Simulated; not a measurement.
**Notes on CaCd**

```xyz
2
Lattice="3.8251 0.0000 0.0000 0.0000 3.8251 0.0000 0.0000 0.0000 3.8251" Properties=species:S:1:pos:R:3 pbc="T T T"
Ca    1.9126    1.9126    1.9126
Cd    0.0000    0.0000    0.0000
```

Single point with r2SCAN, no spin polarisation. Cutoff 500 eV, PAW datasets, 9×9×9 Γ-centred k mesh, fermi-dirac filling (width 0.1 eV).

(1) Metal or insulator?

(2) Describe some of the short contacts.

(3) What does the stress say?

(4) Give the Bader charges.

Origin: a known structure type with other elements, at an estimated volume, so it need not be a known compound.

## Answers

(1) It is a metal, with about 1.2 states/eV a cell as the mean within 0.25 eV of the Fermi level.

(2) Ca–Cd at 3.31 Å: least valence density 0.09 e/Å³ and ELF 0.11 there. Ca–Ca at 3.83 Å: least valence density 0.05 e/Å³ and ELF 0.12 there. Cd–Cd at 3.83 Å: least valence density 0.10 e/Å³ and ELF 0.44 there. These are pseudo-fields; inside the PAW spheres they differ from the all-electron ones.

(3) The pressure is -0.1 GPa (compression positive), so with the atoms held at these fractions the cell is close to zero pressure.

(4) Bader charges in e: Ca +1.31, Cd -1.31. In the mean Ca gives up most and Cd takes most.

Timing: the run behind this (2 atoms in its input) took 29 s of wall time on one thread (processor not recorded). The program was a development build.
